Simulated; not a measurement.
**Cu started on an O site next to O started in the widest void in cubic perovskite BaTiO3, 41 atoms, charge 0**

All numbers come from an electronic-structure code (PAW, plane waves, no spin–orbit coupling) at the single k point (¼, ¼, ¼) without its symmetry partners. The atoms were relaxed with PBEsol in a fixed cell; other functionals are single points on those atoms unless said otherwise. The valence top and gap of the host come from its small cell on a dense mesh, with the band extrema sought between the mesh points, lined up by the mean potential, PBEsol gap 1.81 eV, r²SCAN gap 2.22 eV.

Cell: a = 7.940 Å, b = 7.940 Å, c = 7.940 Å, α = 90.00°, β = 90.00°, γ = 90.00°.

Nearest atoms after relaxation, from the placed atom (for vacancies from the middle of the vacant sites): O at 1.84 Å, O at 1.95 Å, O at 1.96 Å, Ba at 2.43 Å, Ba at 2.44 Å, Ti at 2.51 Å, Ti at 2.56 Å, O at 2.59 Å.

Chemical potentials μ are those of reference phases of the elements at zero temperature by the same functional (the usual solids, diamond for C, grey Sn, and the molecules H2, N2, O2, F2, Cl2, Br2 and S8).

| functional | E(defect) − E(host) − Σ nμ + q·E_VBM (eV) | monopole (eV) | alignment (eV) | formation energy at E_F = VBM (eV) | moment (μB) | wall time, shared host |
| --- | --- | --- | --- | --- | --- | --- |
| PBEsol | 5.07 | 0.00 | 0.00 | 5.07 | 1.0 | 43 s on NVIDIA H100 (relaxation) |
| r²SCAN | 5.61 | 0.00 | 0.00 | 5.61 | 1.0 | 8.7 s on NVIDIA H100 |

r²SCAN one-electron levels near the gap (the ten most localised at most), from the host's valence top:

```tsv
level (eV)	spin	filling	atoms sharing it	element of the atom with most weight
-0.26	up	1.00	14.4	spread
-0.26	down	1.00	14.5	spread
0.03	down	1.00	13.1	spread
0.05	up	1.00	14.0	spread
0.13	up	1.00	6.0	Cu
0.14	down	1.00	5.6	Cu
0.17	down	1.00	13.4	spread
0.18	up	1.00	13.8	spread
1.30	up	1.00	3.2	Cu
1.30	down	1.00	3.2	Cu
```

All elements are taken at their own reference at once; growth conditions shift these energies, within the limits that competing phases set.

The ideal cubic host may itself distort, and that gain is in these energies.

One k point and a cell of this size can leave errors of several tenths of an eV in such numbers.
